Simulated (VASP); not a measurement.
# Rb2S in VASP: one cell, several levels of theory, part 2 of 2

VASP 6.6.1, plane waves, PAW. The steps go on from the part before.

### 3 r2SCAN at this geometry

Input file INCAR:

```
ENCUT = 520.000000
SIGMA = 0.010000
EDIFF = 1.00e-07
ALGO = Normal
METAGGA = R2SCAN
PREC = Accurate
IBRION = -1
ISIF = 2
ISMEAR = 0
NBANDS = 19
NELM = 120
NSW = 0
LASPH = .TRUE.
LCHARG = .FALSE.
LWAVE = .FALSE.
LREAL = .FALSE.
```

Input file KPOINTS:

```
KPOINTS created by Atomic Simulation Environment
0
Gamma
6 6 6
0 0 0
```

Input file KPOINTS_OPT:

```
special points
6
Reciprocal
0.0000000000 0.0000000000 0.0000000000 1
0.5000000000 0.0000000000 0.5000000000 1
0.6250000000 0.2500000000 0.6250000000 1
0.3750000000 0.3750000000 0.7500000000 1
0.5000000000 0.5000000000 0.5000000000 1
0.5000000000 0.2500000000 0.7500000000 1
```

Input file POSCAR:

```
S  Rb
 1.0000000000000000
     0.0000000000000000    3.7170579633999998    3.8844790087000001
     3.7170579633999998    0.0000000000000000    3.8844790087000001
     3.7170579633999998    3.7170579633999998    0.0000000000000000
 S   Rb
   1   2
Cartesian
  0.0000000000000000  0.0000000000000000  0.0000000000000000
  1.8585289817000004  1.8585289817000004  1.9422395043500000
  5.5755869451000004  5.5755869451000004  5.8267185130500012
```

The run is started by

```bash
$ mpirun -np 1 vasp_std
```

Standard output, without the iteration lines:

```text
POSCAR found type information on POSCAR S Rb
 POSCAR found :  2 types and       3 ions
 -----------------------------------------------------------------------------
|                                                                             |
|                                                                             |
|     You enforced a specific xc type in the INCAR file but a different       |
|     I HOPE YOU KNOW WHAT YOU ARE DOING!                                     |
|                                                                             |
 -----------------------------------------------------------------------------

 LDA part: xc-table for (None), standard interpolation
 POSCAR, INCAR and KPOINTS ok, starting setup
 FFT: planning ... GRIDC
 FFT: planning ... GRID_SOFT
 FFT: planning ... GRID
 WAVECAR not read
 entering main loop
 Start KPOINTS_OPT (optional k-point list driver)
k-point batch [1-6\6]
```

OSZICAR:

```text
N       E                     dE             d eps       ncg     rms          rms(c)
DAV:   1     0.932268419644E+02    0.93227E+02   -0.10627E+04  1140   0.108E+03
DAV:   2    -0.385060910838E+02   -0.13173E+03   -0.12886E+03  1541   0.218E+02
DAV:   3    -0.480934913743E+02   -0.95874E+01   -0.95611E+01  1841   0.552E+01
DAV:   4    -0.482974955859E+02   -0.20400E+00   -0.20388E+00  1704   0.710E+00
DAV:   5    -0.483037012637E+02   -0.62057E-02   -0.62053E-02  1664   0.953E-01    0.498E+00
DAV:   6    -0.395303537402E+02    0.87733E+01   -0.33180E+00  1703   0.976E+00    0.476E+00
DAV:   7    -0.393541013888E+02    0.17625E+00   -0.17133E+00  1344   0.526E+00    0.256E+00
DAV:   8    -0.394013000257E+02   -0.47199E-01   -0.21275E-01  1280   0.231E+00    0.144E+00
DAV:   9    -0.394057241760E+02   -0.44242E-02   -0.29121E-02  1266   0.111E+00    0.461E-01
DAV:  10    -0.394060183741E+02   -0.29420E-03   -0.23444E-02  1437   0.564E-01    0.399E-01
DAV:  11    -0.394068885025E+02   -0.87013E-03   -0.60937E-03  1248   0.409E-01    0.475E-02
DAV:  12    -0.394069066576E+02   -0.18155E-04   -0.91058E-04  1323   0.142E-01    0.232E-02
DAV:  13    -0.394069057957E+02    0.86191E-06   -0.72220E-05  1327   0.462E-02    0.170E-02
DAV:  14    -0.394069025073E+02    0.32884E-05   -0.19564E-05  1453   0.157E-02    0.429E-03
DAV:  15    -0.394069027501E+02   -0.24288E-06   -0.12824E-06  1474   0.531E-03    0.477E-03
DAV:  16    -0.394069027900E+02   -0.39866E-07   -0.34201E-08  1043   0.106E-03
   1 F= -.39406903E+02 E0= -.39406903E+02  d E =-.673684E-16
       N       E                     dE             ncg
DAV:   1     0.540084668379E+03   -0.41303E+04      228
DAV:   2    -0.208968515645E+03   -0.74905E+03      262
DAV:   3    -0.272792237906E+03   -0.63824E+02      378
DAV:   4    -0.274269938092E+03   -0.14777E+01      352
DAV:   5    -0.274303990059E+03   -0.34052E-01      324
DAV:   6    -0.274304785018E+03   -0.79496E-03      344
DAV:   7    -0.274304792538E+03   -0.75204E-05      341
DAV:   8    -0.274304792654E+03   -0.11583E-06      312
DAV:   9    -0.274304792657E+03   -0.31430E-08      232
```

Parts of OUTCAR:

```text
k-points           NKPTS =     30   k-points in BZ     NKDIM =     30   number of bands    NBANDS=     19

   NELECT =      24.0000    total number of electrons

   dimension x,y,z NGX =    40 NGY =   40 NGZ =   40
   dimension x,y,z NGXF=    80 NGYF=   80 NGZF=   80

  energy-cutoff  :      520.00
  volume of cell :      107.34
      direct lattice vectors                 reciprocal lattice vectors
     0.000000000  3.717057963  3.884479009    -0.134514986  0.134514986  0.128717390
     3.717057963  0.000000000  3.884479009     0.134514986 -0.134514986  0.128717390
     3.717057963  3.717057963  0.000000000     0.134514986  0.134514986 -0.128717390

 k-points in reciprocal lattice and weights: KPOINTS created by Atomic Simulation Env
   0.00000000  0.00000000  0.00000000       0.005
   0.16666667  0.00000000  0.00000000       0.037
   0.33333333  0.00000000  0.00000000       0.037
   0.50000000  0.00000000  0.00000000       0.019
   0.16666667  0.16666667  0.00000000       0.009
   0.33333333  0.16666667  0.00000000       0.037
   0.50000000  0.16666667  0.00000000       0.037
  -0.33333333  0.16666667  0.00000000       0.037
[... 22 more k-points ...]

 E-fermi :   0.1669

 k-point     1 :       0.0000    0.0000    0.0000
  band No.  band energies     occupation
      1     -26.9664      2.00000
      2     -26.7997      2.00000
      3     -10.7735      2.00000
      4     -10.7735      2.00000
      5     -10.6029      2.00000
      6     -10.2977      2.00000
      7     -10.2219      2.00000
      8     -10.2219      2.00000
      9     -10.0788      2.00000
     10      -0.4186      2.00000
     11      -0.3832      2.00000
     12      -0.3832      2.00000
     13       2.6470      0.00000
     14       5.1334      0.00000
     15       5.3084      0.00000
     16       7.1245      0.00000
     17       7.6681      0.00000
     18       7.6681      0.00000
     19       9.6920      0.00000

 k-point     2 :       0.1667    0.0000    0.0000
  band No.  band energies     occupation
      1     -26.9547      2.00000
      2     -26.8104      2.00000
      3     -10.7796      2.00000
      4     -10.7428      2.00000
      5     -10.6268      2.00000
      6     -10.5559      2.00000
      7     -10.3029      2.00000
      8     -10.2655      2.00000
      9      -9.7147      2.00000
     10      -0.4659      2.00000
     11      -0.3431      2.00000
     12      -0.3166      2.00000
     13       3.1902      0.00000
     14       5.2568      0.00000
     15       5.4469      0.00000
     16       6.7952      0.00000
     17       7.5506      0.00000
     18       7.7567      0.00000
     19       9.1568      0.00000

 k-point     3 :       0.3333    0.0000    0.0000
  band No.  band energies     occupation
      1     -26.9231      2.00000
      2     -26.8399      2.00000
      3     -11.0170      2.00000
      4     -10.6549      2.00000
      5     -10.6277      2.00000
      6     -10.5381      2.00000
      7     -10.3880      2.00000
      8     -10.3792      2.00000
      9      -9.4248      2.00000
     10      -0.4672      2.00000
     11      -0.2140      2.00000
     12      -0.1769      2.00000
     13       4.1200      0.00000
     14       5.5920      0.00000
     15       5.8126      0.00000
     16       6.2508      0.00000
     17       7.8186      0.00000
     18       7.8204      0.00000
     19       8.1179      0.00000

 k-point     4 :       0.5000    0.0000    0.0000
  band No.  band energies     occupation
      1     -26.8811      2.00000
      2     -26.8808      2.00000
      3     -11.1359      2.00000
      4     -10.5705      2.00000
      5     -10.5356      2.00000
      6     -10.5113      2.00000
      7     -10.4937      2.00000
      8     -10.4780      2.00000
      9      -9.3283      2.00000
     10      -0.4176      2.00000
     11      -0.1466      2.00000
     12      -0.1034      2.00000
     13       4.5007      0.00000
     14       5.8022      0.00000
     15       5.9143      0.00000
     16       6.0807      0.00000
     17       7.8919      0.00000
     18       7.9978      0.00000
     19       8.1351      0.00000

 k-point     5 :       0.1667    0.1667    0.0000
  band No.  band energies     occupation
      1     -26.9558      2.00000
      2     -26.8089      2.00000
      3     -10.8031      2.00000
      4     -10.8031      2.00000
      5     -10.7840      2.00000
      6     -10.4876      2.00000
      7     -10.2060      2.00000
      8     -10.2060      2.00000
      9      -9.6843      2.00000
     10      -0.5800      2.00000
     11      -0.2571      2.00000
     12      -0.2571      2.00000
     13       3.3184      0.00000
     14       4.9471      0.00000
     15       5.5151      0.00000
     16       7.1427      0.00000
     17       7.5315      0.00000
     18       7.5315      0.00000
     19       8.2237      0.00000

 k-point     6 :       0.3333    0.1667    0.0000
  band No.  band energies     occupation
      1     -26.9365      2.00000
      2     -26.8264      2.00000
      3     -11.0834      2.00000
      4     -10.7921      2.00000
      5     -10.7662      2.00000
      6     -10.3863      2.00000
      7     -10.2759      2.00000
      8     -10.2363      2.00000
      9      -9.4523      2.00000
     10      -0.5917      2.00000
     11      -0.1673      2.00000
     12      -0.1249      2.00000
     13       3.9473      0.00000
     14       4.9871      0.00000
     15       5.8480      0.00000
     16       6.9585      0.00000
     17       7.3297      0.00000
     18       7.4568      0.00000
     19       8.2007      0.00000

 k-point     7 :       0.5000    0.1667    0.0000
  band No.  band energies     occupation
      1     -26.9027      2.00000
      2     -26.8587      2.00000
      3     -11.2390      2.00000
      4     -10.7117      2.00000
      5     -10.7065      2.00000
      6     -10.4069      2.00000
      7     -10.3405      2.00000
      8     -10.2985      2.00000
      9      -9.3255      2.00000
     10      -0.4266      2.00000
     11      -0.1682      2.00000
     12      -0.0497      2.00000
     13       4.0715      0.00000
     14       5.7208      0.00000
     15       6.2739      0.00000
     16       6.2845      0.00000
     17       7.3289      0.00000
     18       7.8211      0.00000
     19       8.4415      0.00000

[... the tables of k-points 8 to 30 left out ...]

  Total        1.4630709      1.4630709      0.9201849      0.0000000     -0.0000000      0.0000000
  in kB       21.8380830     21.8380830     13.7348608      0.0000000     -0.0000000      0.0000000
  external PRESSURE =      19.1370089 kB  Pullay stress =       0.0000000 kB

 POSITION                                       TOTAL-FORCE (eV/Angst)
 -----------------------------------------------------------------------------------
      0.00000      0.00000      0.00000        -0.000000      0.000000     -0.000000
      1.85853      1.85853      1.94224         0.000000      0.000000      0.000000
      5.57559      5.57559      5.82672        -0.000000     -0.000000     -0.000000
 -----------------------------------------------------------------------------------
    total drift:                               -0.000000     -0.000000      0.000000

  FREE ENERGIE OF THE ION-ELECTRON SYSTEM (eV)
  ---------------------------------------------------
  free  energy   TOTEN  =       -39.4069027900 eV

  energy  without entropy=      -39.4069027900  energy(sigma->0) =      -39.40690279
```

It took 2 min on 1 MPI rank of Intel Xeon 6975P-C, shared host; peak memory 0.28 GiB.

The levels at the points of KPOINTS_OPT are read from vasprun.xml.

Levels at the named points, in eV from the top of band v (v: the last filled band by count, c: the next):

| point | v−1 | v | c | c+1 |
| --- | --- | --- | --- | --- |
| Γ | -0.50 | -0.50 | 2.53 | 5.02 |
| X | -0.05 | -0.01 | 3.42 | 5.44 |
| U | -0.19 | -0.10 | 3.54 | 5.58 |
| K | -0.18 | -0.06 | 3.50 | 5.72 |
| L | -0.26 | -0.22 | 4.39 | 5.69 |
| W | -0.41 | -0.02 | 3.53 | 5.68 |

Gap with r2SCAN: 2.53 eV, valence top at (0.50, 0.50, 0.00), conduction bottom at Γ. Least direct gap: 3.03 eV. The pressure is 1.91 GPa; the forces vanish within 0.01 eV/Å.

### 4 What came out

This closing draws on all 2 parts.

```
 level  gap (eV)  pressure (GPa)
   PBE      2.19            2.29
r2SCAN      2.53            1.91
```

The gap runs from 2.19 eV (PBE) to 2.53 eV (r2SCAN).
